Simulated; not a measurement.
Computed with an electronic-structure code, DFT PBE, scalar-relativistic, plane waves, PAW. The screen uses 420 eV, coarse Γ-centred meshes (up to 0.6 Å⁻¹ on the start cell), Gaussian smearing of 0.2 eV, tolerances of 0.08 eV/Å and 0.8 GPa and 16 steps at most, with the symmetry of each start kept. No spin polarisation. Energies are free energies per atom, good to about 0.1 eV/atom between metallic cells, end volumes are rough, and groups of ends are read at 0.1 Å.

These relaxed cells of Si₃B both derive from the bcc lattice, more or less distorted, and differ in how Si and B are arranged on its sites.

Cell 1.

Space group P4/mmm (No. 123). a = 2.826 Å, b = 2.826 Å, c = 6.108 Å, α = 90.00°, β = 90.00°, γ = 90.00°
```csv
atom,site,symmetry,x,y,z
Si,2h,4mm,0.5000,0.5000,0.2052
Si,1b,4/mmm,0.0000,0.0000,0.5000
B,1a,4/mmm,0.0000,0.0000,0.0000
```

Cell 2.

Space group Fm-3m (No. 225). a = 5.857 Å, b = 5.857 Å, c = 5.857 Å, α = 90.00°, β = 90.00°, γ = 90.00°
```json
{"atom": "Si", "site": "8c", "symmetry": "-43m", "x": "0.2500", "y": "0.7500", "z": "0.7500"}
{"atom": "Si", "site": "4b", "symmetry": "m-3m", "x": "0.5000", "y": "0.0000", "z": "0.0000"}
{"atom": "B", "site": "4a", "symmetry": "m-3m", "x": "0.0000", "y": "0.0000", "z": "0.0000"}
```

Task: Which ordering is lower in energy, and by how much?

Result: Cell 1 (P4/mmm) is lower; cell 2 (Fm-3m) lies about 0.21 eV/atom higher. Cell 1, 12.2 Å³/atom: Si on a site of symmetry 4mm is surrounded by 4 B at 2.36 Å, 1 Si at 2.51 Å and 8 Si at 2.69–2.83 Å; around Si on a site of symmetry 4/mmm lie 12 Si at 2.69–2.83 Å and 2 B at 3.05 Å; B is surrounded by 8 Si at 2.36 Å, 4 B at 2.83 Å and 2 Si at 3.05 Å. Cell 2, 12.6 Å³/atom: Si on a site of symmetry -43m has 4 B at 2.54 Å, 4 Si at 2.54 Å and 6 Si at 2.93 Å; Si on a site of symmetry m-3m has 8 Si at 2.54 Å and 6 B at 2.93 Å; around B lie 8 Si at 2.54 Å and 6 Si at 2.93 Å. Another cell of the search lies lower still, by about 0.62 eV/atom.

Cells relaxed within their symmetry can be saddle points. Other orderings may lie lower. Some candidate types were left out of the draw beforehand, so a known form may be missing.

Timing: of two of the runs behind this (PBE cell relaxation; inputs of 4 atoms), the shorter took 2.6 s of wall time and the longer 8.9 s, on one thread of Arm Neoverse V2. Launch command: `dft run input.yaml --threads 1 --pin off --max-ram 2560MiB --backend cpu --events-out ev --progress --plain --runs-dir out`. The hosts were shared, so the times are rough. The program was a development build.
